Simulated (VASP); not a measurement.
A run of VASP 6.6.1 is set up as follows.

INCAR

```
SYSTEM = NbTe2
PREC = Accurate
ENCUT = 520
EDIFF = 1E-6
ISMEAR = 0
SIGMA = 0.1
LREAL = .FALSE.
LASPH = .TRUE.
NELM = 100
ALGO = Fast
ISIF = 2
LWAVE = .FALSE.
LCHARG = .FALSE.
LDIPOL = .TRUE.
IDIPOL = 3
DIPOL = 0.5 0.5 0.500
GGA = PE
IVDW = 12
IBRION = 2
NSW = 60
EDIFFG = -0.01
```

Contents of KPOINTS:

```
Automatic mesh
0
G
  15 15 1
  0 0 0
```

POSCAR

```
NbTe2
1.0
    3.8457962295      0.0000000000      0.0000000000
   -1.9228981148      3.3305572325      0.0000000000
    0.0000000000      0.0000000000     32.0000000000
Nb Te
1 2
Direct
    0.0000000000      0.0000000000      0.5000000000
    0.3333333333      0.6666666667      0.5586399653
    0.6666666667      0.3333333333      0.4413600347
```

Potentials or basis: VASP PAW PBE potentials, release 64 (Nb_sv, Te).

Launch:

```sh
$ cat potpaw_PBE.64/Nb_sv/POTCAR potpaw_PBE.64/Te/POTCAR > POTCAR
$ mpirun -np 1 vasp_std > vasp.out
```

(1) What does it give for the band gap on the k mesh?

(2) Predict the dispersion energy per atom.

(3) Estimate the energy gained by relaxing.

## Answers

(1) none (metal or under the smearing width).

(2) -0.355 eV.

(3) 40.8 meV/atom.

Cost: the PBE+D3(BJ) relaxation behind this (3 atoms in its input) took 9.5 min on one MPI rank of Intel Xeon 6975P-C (Granite Rapids). The host was shared, so the time is rough.
